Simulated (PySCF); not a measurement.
C2O2H4, in a box:

```
C O H
1.0
    11.00000    0.00000    0.00000
     0.00000   13.00000    0.00000
     0.00000    0.00000   11.00000
C O H
2 2 4
Direct
  0.50516 0.58580 0.49099
  0.50553 0.40843 0.52102
  0.51000 0.50074 0.57292
  0.49801 0.39205 0.41430
  0.42071 0.58442 0.43906
  0.50971 0.65437 0.54738
  0.58165 0.58331 0.42797
  0.50985 0.34887 0.59188
```

Base run:

- Program: PySCF 2.14.0
- Functional: r2SCAN50
- Dispersion: D3(BJ)
- Potentials or basis: def2-svp (all-electron)
- k mesh: 1 × 1 × 1
- Occupations: fixed
- Spin: no spin polarisation

Its results: gap between the frontier levels 11.70 eV.

The run is repeated on the same cell with these changes: functional from r2SCAN50 to rSCAN. What comes out?

Gap between the frontier levels 6.17 eV.

r2SCAN50 gives the wider gap, since exact exchange removes part of the self-interaction.

Caveats: this is a molecule in a periodic box at the Γ point, so its band gap is the HOMO-LUMO gap; the basis of atomic orbitals isn't converged, which shifts pressures, moduli and gaps; these D3(BJ) parameters were fitted with the three-body term, which the run leaves out (some runs).

Two timed runs behind this (inputs of 8 atoms) needed 16 s of wall time each, on 2 threads of Intel Xeon at 2.7 GHz. The hosts were shared with other jobs.
